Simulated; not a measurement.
## Relaxing manganese (bcc)

All numbers below come from DFT, BLYP, plane waves (420 eV) with PAW, scalar-relativistic. (PAW data from PBE, frozen cores regenerated.)

k-point mesh 15×15×15, Fermi-Dirac smearing 0.1 eV, no spin polarisation. Cell and atoms relax.

Starting structure:

```yaml
crystal:
  lattice:
    - [-1.4321439648, 1.4321439648, 1.4321439648]
    - [1.4321439648, -1.4321439648, 1.4321439648]
    - [1.4321439648, 1.4321439648, -1.4321439648]
  atoms:
    - { symbol: Mn, position: [0.0, 0.0, 0.0] }
hamiltonian:
  xc: blyp
  pseudopotentials:
    kind: paw
    paw:
      Mn: "pseudopotentials/Mn.paw"
basis:
  ecutwfc: 420
  fft_grid_basis: typed
kpoints:
  mp_grid: { grid: [15, 15, 15], shift: [0, 0, 0] }
magnetization:
  spin_polarized: false
scf:
  occupations: { method: fermi_dirac, width: 0.1 }
relax:
  max_steps: 60
  f_tol: 0.01
  cell: {}
```

Q: The pressure at the start is -10.4 GPa. By how much does the volume change?

A: From 11.75 to 11.21 Å³ per atom, -4.6 %. The final cell has a = 2.820 Å.

Q: How much energy does the relaxation gain?

A: 18.3 meV per atom.

Path of the relaxation (the plane waves are chosen anew near the end, which can shift the energy a little):

| step | E − E(final) (meV/atom) | V (Å³/atom) | P (GPa) | max force (eV/Å) |
| --- | --- | --- | --- | --- |
| 0 | 18.35 | 11.750 | -10.44 | 0.000 |
| 1 | 1.04 | 11.340 | -2.76 | 0.000 |
| 2 | -0.11 | 11.200 | 0.25 | 0.000 |
| 3 | -0.12 | 11.211 | 0.00 | 0.000 |
| 4 | 0.00 | 11.211 | -0.02 | 0.000 |

Spin polarisation is off here; a magnetic state may lie lower.

The BLYP relaxation behind this took 3.7 s of wall time on 2 threads of Arm Neoverse V1. The host was shared with other jobs. The program was a development build.
